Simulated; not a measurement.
Input

```yaml
crystal:
  lattice:
    - [0.0, 2.0642402373, 2.0642402373]
    - [2.0642402373, 0.0, 2.0642402373]
    - [2.0642402373, 2.0642402373, 0.0]
  atoms:
    - { symbol: Nb, position: [0.0, 0.0, 0.0] }
hamiltonian:
  xc: rpbe
  pseudopotentials:
    kind: paw
    paw:
      Nb: "pseudopotentials/Nb.paw"
basis:
  ecutwfc: 420
  fft_grid_basis: typed
kpoints:
  mp_grid: { grid: [21, 21, 21], shift: [0, 0, 0] }
magnetization:
  spin_polarized: false
scf:
  occupations: { method: fermi_dirac, width: 0.1 }
output:
  stress: true
  write_density: true
  write_potential: true
  elf: true
  volumetric_format: npy
```

Terminal output

```
Engine: dft, aarch64-unknown-linux-gnu
Pseudopotentials: kind: paw
Pseudopotential: Nb, paw, valence charge 13, recommended cutoff 420 eV (normal) 
Functional definition: RPBE
  parameter kappa = 0.804
  parameter beta = 0.06672455060314922
  exchange = rpbe_x(kappa = kappa, mu = beta*pi^2/3)
  correlation = pbe_c(beta = beta)
Crystal: 1 atoms, lattice volume = 17.592 Å³
Basis set: ecut = 420 eV, 331 PW (Γ)
Bands: 11, of which v1, the nominal top of the filled ones, is band 7 counted from 1 (6 counted from 0)
Symmetry: 48 space group operations
Space group: Fm-3m (ITA 225), of the structure as read, at distance tolerance 2.6e-5 Å
k-points: 286 of 9261
Non-local potential: Nb, projectors of the file, l = 0: 3, l = 1: 2, l = 2: 2, l = 3: 1
PAW form: soft (Blöchl's): semilocal exchange-correlation on the pseudo side does not see the compensation charge
PAW frozen core: Nb, regenerated for the run's functional, and the local potential with it (the file was generated under x = pbe(κ = 0.804, μ = 0.2195149727645171), c = pbe(β = 0.06672455060314922))
PAW one-centre angular grid: Nb, 590 points (default); XC on 64 Gauss nodes
Initial density: superposition of atomic densities (neutral atoms: chi_scale 0, normalization atom), corrected by the library's trained network
Initial wavefunctions: pseudopotential atomic-orbital guess
Functional: x = rpbe, c = pbe(β = 0.06672455060314922)
SCF iter   1: F=—  HF=-4558.826135 eV  |F-HF|=—  |Δ(HF+E_count)|=         —  Δρ=3.68e-3  dr2=7.04e-4  ethr=1.77e-3  ⟨swp⟩=5.0  Hψ=18309  notcnv=0
SCF iter   2: F=—  HF=-4558.826442 eV  |F-HF|=—  |Δ(HF+E_count)|=   3.08e-4  Δρ=1.85e-3  dr2=1.78e-4  ethr=5.42e-6  ⟨swp⟩=1.9  Hψ=6116  notcnv=0
SCF iter   3: F=—  HF=-4558.826579 eV  |F-HF|=—  |Δ(HF+E_count)|=   1.36e-4  Δρ=1.32e-4  dr2=1.45e-6  ethr=1.37e-6  ⟨swp⟩=2.1  Hψ=3673  notcnv=0
SCF iter   4: F=—  HF=-4558.826578 eV  |F-HF|=—  |Δ(HF+E_count)|=   3.69e-7  Δρ=3.28e-5  dr2=1.20e-7  ethr=1.12e-8  ⟨swp⟩=2.0  Hψ=5025  notcnv=0
iter 5 did not close the SCF: its close was put off for the readings that it lacked (scf_convergence_deferred on its scf_iter line)
SCF iter   5: F=-4558.826578 eV  HF=-4558.826578 eV  |F-HF|=4.68e-9  |Δ(HF+E_count)|=   2.24e-8  Δρ=1.29e-5  dr2=1.11e-8  ethr=9.21e-10  ⟨swp⟩=2.1  Hψ=4486  notcnv=0
SCF iter   6: F=-4558.826578 eV  HF=-4558.826578 eV  |F-HF|=1.18e-11  |Δ(HF+E_count)|=   2.03e-9  Δρ=1.29e-6  dr2=1.04e-10  ethr=8.54e-11  ⟨swp⟩=4.3  Hψ=15306  notcnv=0
SCF 1 converged in 6 iterations: F = -4558.826578 eV  dr2 = 1.04e-10
SCF converged after 6 iterations
Free energy (F): -4558.826578 eV
Harris-Foulkes:  -4558.826578 eV  (|F-HF|=1.18e-11)
Internal energy: -4558.778237 eV  (E = F + TS)
E sigma→0 (E₀):  -4558.802408 eV
Entropy (-TS):   -0.048341 eV (-48.341 meV/atom)
Fermi energy:    18.741989 eV
--- Per-component energies (eV) ---
  E_band       = -59.649514
  E_kinetic    = 396.746994
  E_local      = -678.725940  (includes V_loc(G=0)·N_el)
  E_nonlocal   = 119.057795
  E_hartree    = 212.088285
  E_xc         = -176.452522
  E_vxc        = -213.843586  (∫ρ·V_xc dr)
  E_paw        = -3080.129416  (= ΣΔE_a)
  E_vpaw       = -107.061501  (= ΣTr[D̂ρ^β])
  E_aug_tail   = 0.000007  (compensation charges beyond the density's cutoff)
  E_ewald      = -1351.277512
  E_core_change = -0.085928  (= ΣΔE_core)
  E_smearing   = -0.048341  (= −TS)
  E_closure    = 0.000000  (closes the sum)
  Σ components = -4558.826578   (vs F -4558.826578, Δ=0.00e0)
--- Stress (GPa, compression-positive) ---
       14.953908       0.000000       0.000000
        0.000000      14.953908       0.000000
        0.000000       0.000000      14.953908
  P = ⅓ Tr σ = 14.9539 GPa (149.539 kbar)
--- Band table (eV; the first three rows and the last of 286) ---
  k-point 0: bands = ["-35.9795", "-11.2534", "-11.2534", "-11.2534", "12.4098", "18.7860", "18.7860", "18.7860", "21.6298", "21.6298", "30.5295"]
  k-point 1: bands = ["-35.9740", "-11.2884", "-11.2577", "-11.2577", "12.5014", "18.7116", "18.8290", "18.8290", "21.5885", "21.5885", "30.7171"]
  k-point 2: bands = ["-35.9580", "-11.3893", "-11.2700", "-11.2700", "12.7666", "18.5140", "18.9463", "18.9463", "21.4864", "21.4864", "31.2387"]
  k-point 285: bands = ["-35.6440", "-12.2398", "-12.1681", "-11.7876", "15.8493", "17.3287", "17.7353", "20.7626", "24.3197", "29.0463", "29.7420"]
```

The RPBE equation of state behind this took 2.2 s of wall time on 2 threads (processor not recorded). The program was a development build.
